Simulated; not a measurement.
# Sr: the change of pressure and energy above lowest point with volume per atom

Results calculated with a development build, not measured. Equation of state of a cubic crystal from periodic Kohn-Sham density functional theory without spin; pressure corrected for the finite basis.

Cell of the first row (space group Im-3m, No. 229):
```
CELL_PARAMETERS angstrom
-2.33320 2.33320 2.33320
2.33320 -2.33320 2.33320
2.33320 2.33320 -2.33320
ATOMIC_POSITIONS crystal
Sr 0.00000 0.00000 0.00000
```

Settings of every row: formula Sr; structure type bcc; functional PBE; spin treatment none; k mesh 32x32x32; occupation method fermi-dirac; occupation width 0.061225619 eV; wave cutoff 420 eV; datasets soft-1 PAW; density cutoff ratio 4.

Limits: a cubic model structure, not a phase known at ambient conditions.

```csv
row,volume per atom (Å³),pressure (GPa),energy above lowest point (meV/atom)
1,50.808,0.786,7.47
2,51.889,0.495,3.17
3,52.97,?,?
4,54.051,-0.01,0
5,55.132,-0.229,0.82
6,56.213,-0.428,3.05
7,57.294,-0.61,6.56
```

Question: what pressure and energy above lowest point should row 3 give?

Worked fit of pressure. Take u = (V_r/V)^(2/3) − 1 with V_r = 54.591 Å³ an atom, which is twice the finite (Eulerian) strain; such expansions in the strain, on which the Birch-Murnaghan equation of state is built, carry the rest volume and the bulk modulus. The shown rows have u = 0.04904, 0.03442, 0.00665, -0.00655, -0.01933, -0.0317. Least squares give pressure = −0.1219 + 16.573 × u + 38.12 × u² + 29.7 × u³ GPa; a parabola predicts inner rows, each left out in turn, worse (root mean square 0.00061 against 0.0003 GPa). All shown rows lie on it to the printed digit. The pressure vanishes at u = 0.0072, or V = 54 Å³ an atom, and there the bulk modulus at fixed shape and fractions is B = −V dP/dV = (2/3)(1 + u) dP/du = 11.5 GPa. The withheld row has u = 0.0203, so the fit gives −0.1219 + 16.573 × (0.0203) + 38.12 × (0.0203)² + 29.7 × (0.0203)³ = 0.230 GPa.

The calculation gave 0.231 GPa. The fit lies 0.001 GPa (0.072 % of the column's range) below it, one unit of the last digit.

Worked fit of energy above lowest point. Take u = (V_r/V)^(2/3) − 1 with V_r = 54.591 Å³ an atom, which is twice the finite (Eulerian) strain; such expansions in the strain, on which the Birch-Murnaghan equation of state is built, carry the rest volume and the bulk modulus. The shown rows have u = 0.04904, 0.03442, 0.00665, -0.00655, -0.01933, -0.0317. Least squares give energy above lowest point = 0.226 − 62.28 × u + 4317 × u² − 703 × u³ meV/atom; a parabola predicts inner rows, each left out in turn, worse (root mean square 0.015 against 0.0051 meV/atom). All shown rows lie on it to the printed digit. Its lowest point lies at u = 0.0072, or V = 54 Å³ an atom, and the curvature there gives the bulk modulus at fixed shape and fractions, B = (4/9)(1 + u)² E″(u)/V = 11.5 GPa. The withheld row has u = 0.0203, so the fit gives 0.226 − 62.28 × (0.0203) + 4317 × (0.0203)² − 703 × (0.0203)³ = 0.73 meV/atom.

The calculation gave 0.73 meV/atom. The fit meets it to the printed digit.
